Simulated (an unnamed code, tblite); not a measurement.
CaBrCl: GFN2-xTB, run from Python

These are simulated results from tblite 0.8.0, not measurements. The cell was built from a prototype and was relaxed with r2SCAN in plane waves (unnamed code). It may be hypothetical. It is a single sheet, repeated along a and b, with vacuum along c. All runs are without spin polarisation.

In-plane lattice: a = 3.993 Å, b = 3.993 Å, γ = 120.0°; thickness between the outer nuclei 3.36 Å. Ca is surrounded by 3 Cl at 2.79 Å and 3 Br at 2.92 Å; Cl is surrounded by 3 Ca at 2.79 Å; Br is surrounded by 3 Ca at 2.92 Å.

tblite solves periodic systems at the zone centre alone, so the script builds a cluster of 3×3×1 conventional cells (27 atoms), which folds in a coarse mesh of k points.

The script, run.py:

```python
import json
from ase import Atoms
from ase.build import make_supercell
from ase.units import Bohr, GPa, Hartree
from tblite.interface import Calculator

atoms = Atoms(['Ca', 'Cl', 'Br'],
              cell=[[3.992695, 0.0, -0.0], [-1.996348, 3.457775, -0.0], [-0.0, -0.0, 30.923855]],
              scaled_positions=[[0.333333, 0.666667, 0.293438], [0.666667, 0.333333, 0.344182], [0.666667, 0.333333, 0.235493]],
              pbc=True)
cluster = make_supercell(atoms, [[3, 0, 0], [0, 3, 0], [0, 0, 1]])
calc = Calculator('GFN2-xTB', cluster.numbers, cluster.positions / Bohr, lattice=cluster.cell[:] / Bohr, periodic=cluster.pbc)
calc.set('temperature', 0.02 / Hartree)
calc.set('max-iter', 150)
res = calc.singlepoint()
levels = res.get('orbital-energies') * Hartree
nv = round(res.get('orbital-occupations').sum() / 2)
cells = len(cluster) // len(atoms)
out = {'energy_per_cell': res.get('energy') * Hartree / cells, 'homo': levels[nv - 1], 'lumo': levels[nv],
       'stress': (-res.get('virial') * Hartree / cluster.get_volume() / GPa).tolist(), 'charges': res.get('charges')[:len(atoms)].tolist(), 'electrons': 2 * nv / cells}
json.dump(out, open('results.json', 'w'))
for key, value in out.items():
    print(key, value)
```

Command: `python run.py`.

Output:

```
------------------------------------------------------------
  cycle        total energy    energy error   density error
------------------------------------------------------------
      1     -80.28704076686  -8.0309764E+01   6.6497308E-01
      2     -82.98982729624  -2.7027865E+00   9.7032671E-01
      3     -82.43311756371   5.5670973E-01   1.1439527E+00
      4     -83.54187511481  -1.1087576E+00   5.2236651E-01
      5     -79.55293397993   3.9889411E+00   1.7099385E+00
      6     -83.74210074708  -4.1891668E+00   2.9807589E-01
      7     -83.88543000409  -1.4332926E-01   4.4154983E-02
      8     -83.80908726188   7.6342742E-02   1.5248389E-01
      9     -83.85482616494  -4.5738903E-02   1.1012151E-01
     10     -83.88067076063  -2.5844596E-02   5.5589456E-02
     11     -83.88796295427  -7.2921936E-03   2.0840058E-03
     12     -83.88796474000  -1.7857315E-06   4.6212235E-03
     13     -83.88806511595  -1.0037595E-04   3.6488314E-03
     14     -83.88813361187  -6.8495924E-05   2.4381998E-03
     15     -83.88815731045  -2.3698576E-05   1.4173987E-03
     16     -83.88815969895  -2.3885015E-06   1.2191107E-03
     17     -83.88815950073   1.9822377E-07   1.2576206E-03
     18     -83.88816061515  -1.1144258E-06   1.2417311E-03
     19     -83.88816334617  -2.7310137E-06   5.9420783E-04
     20     -83.88816363631  -2.9014571E-07   4.3445052E-04
     21     -83.88816399527  -3.5895368E-07   2.4581595E-04
     22     -83.88816407985  -8.4580094E-08   1.6265579E-04
     23     -83.88816413433  -5.4485881E-08   5.2433232E-05
     24     -83.88816414079  -6.4600840E-09   1.2027091E-06
------------------------------------------------------------

energy_per_cell -253.63480192340208
homo -12.89019149508603
lumo -8.11829557337664
stress [[-0.06070318303226278, -7.686861319597395e-06, -1.5957827697503407e-07], [-7.686861319571881e-06, -0.0607120419156805, 9.190545366786746e-08], [-1.5957827697817178e-07, 9.190545366898465e-08, -0.5411233889446843]]
charges [0.645934885311498, -0.3621217338684604, -0.2838130514130983]
electrons 16.0
```

The cycle table is in hartree for the whole cluster, and the lines after it are in eV (the energy for one cell). The printed stress is in GPa and positive in compression, and the pressure is its mean diagonal, here averaged over the vacuum too.

GFN2-xTB gives a gap of 4.77 eV. On the same cell, plane-wave PBE (unnamed code, 12×12×1 k points and the special points) gives a gap of 4.26 eV and r2SCAN a gap of 4.70 eV; on shared hosts these took about 20 and 54 core-seconds on the 3-atom cell. Semilocal gaps usually lie below measured ones. xTB was fitted to molecules, so gaps, charges and pressures of solids can be far off, and the gap also depends on the size of the cluster.

xTB was fitted mostly to molecules, and a small cluster samples few k points, so gaps, pressures and kinks along a curve can be far from a solid's.

Spin-orbit coupling is left out.
